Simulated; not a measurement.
Theory: DFT PBE, scalar-relativistic, plane waves, PAW. Settings: cutoff 420 eV, Γ-centred meshes spaced at most about 0.3 Å⁻¹, and about 0.25 Å⁻¹ or finer for metals (2π included), Gaussian smearing. No spin polarisation.

Temperature and zero-point effects are left out.

Compare these two cells of HfTe₂W₂, each relaxed at this level.

A.

```cif
data_structure
_symmetry_space_group_name_H-M 'P-3m1'
_symmetry_Int_Tables_number 164
_cell_length_a 4.5789
_cell_length_b 4.5789
_cell_length_c 7.4701
_cell_angle_alpha 90.000
_cell_angle_beta 90.000
_cell_angle_gamma 120.000
_cell_volume 135.64
loop_
_atom_site_label
_atom_site_type_symbol
_atom_site_symmetry_multiplicity
_atom_site_Wyckoff_symbol
_atom_site_fract_x
_atom_site_fract_y
_atom_site_fract_z
_atom_site_occupancy
Hf1 Hf 1 a 0.00000 0.00000 0.00000 1
Te1 Te 2 d 0.66667 0.33333 0.27252 1
W1 W 2 d 0.66667 0.33333 0.90614 1
```

B.

```cif
data_structure
_symmetry_space_group_name_H-M 'P-3m1'
_symmetry_Int_Tables_number 164
_cell_length_a 3.2804
_cell_length_b 3.2804
_cell_length_c 13.4392
_cell_angle_alpha 90.000
_cell_angle_beta 90.000
_cell_angle_gamma 120.000
_cell_volume 125.25
loop_
_atom_site_label
_atom_site_type_symbol
_atom_site_symmetry_multiplicity
_atom_site_Wyckoff_symbol
_atom_site_fract_x
_atom_site_fract_y
_atom_site_fract_z
_atom_site_occupancy
Hf1 Hf 1 b 0.00000 0.00000 0.50000 1
Te1 Te 2 c 0.00000 0.00000 0.81619 1
W1 W 2 d 0.33333 0.66667 0.32970 1
```

Question: Which would you expect to be lower, and how large is the difference?

Answer: B is lower, by 229 meV/atom. A has space group P-3m1 (No. 164), 27.1 Å³/atom and no gap on its mesh; B has space group P-3m1 (No. 164), 25.0 Å³/atom and no gap. Counting Te atoms around Hf and W (those within 1.25 times the shortest such distance or 1.15 times the sum of covalent radii; the shortest distance is added where it is long for a bond), A has Hf 6, W 4 and B has Hf 2 from 4.2 Å, W 3. Even the lower one lies +0.27 eV/atom against the reference forms of the elements (uncorrected), so neither is stable at this level. Both come from invented guesses.

No dispersion correction is applied, so the spacing and binding between layers, chains or molecules are poorly described (P-3m1 at 27.1 Å³/atom, P-3m1 at 25.0 Å³/atom), and this can change margins and order among such cells. Spin–orbit coupling, which can matter for Hf, Te and W, is left out. Cells relaxed within their symmetry can be saddle points.
